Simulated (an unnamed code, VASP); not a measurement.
## Two plane-wave programs on SrTe

```
CELL_PARAMETERS angstrom
0.00000 3.48955 3.35276
3.48955 0.00000 3.35276
3.48955 3.48955 0.00000
ATOMIC_POSITIONS crystal
Sr 0.00000 0.00000 0.00000
Te 0.50000 0.50000 0.50000
```

Change from the starting cell: biaxial_xy strain +4.1%.

Alike in both runs: task single point; functional HSE06; k mesh 4 × 4 × 4; no spin polarisation.

|  | VASP | unnamed code |
| --- | --- | --- |
| version | VASP 6.6.1 | unnamed code |
| potentials or method | VASP PAW PBE potentials, release 64 (Sr_sv, Te) | plane waves, PAW |
| plane-wave cutoff (eV) | 520 | 420 |
| occupations | gaussian, width 0.01 eV | fixed |
| valence electrons in the cell | 16 | 26 |

|  | VASP | unnamed code | unnamed code less VASP |
| --- | --- | --- | --- |
| gap on the k mesh at the Fermi level (eV) | 2.67 | 2.66 | -0.003 |
| pressure (GPa) | -2.3 | -2.3 | +0.02 |
| largest component of the traceless stress (GPa) | 1.27 | 1.27 | -0.006 |

The two sets of potentials don't hold the same shells in valence. The unnamed code warned: «stress_exchange_threshold_loose».

Caveats: the PAW data sets were made with another functional, which shifts forces and pressure a little (VASP); spin-orbit coupling is left out, which moves the levels of the heavy elements. A k mesh can miss the band edges.
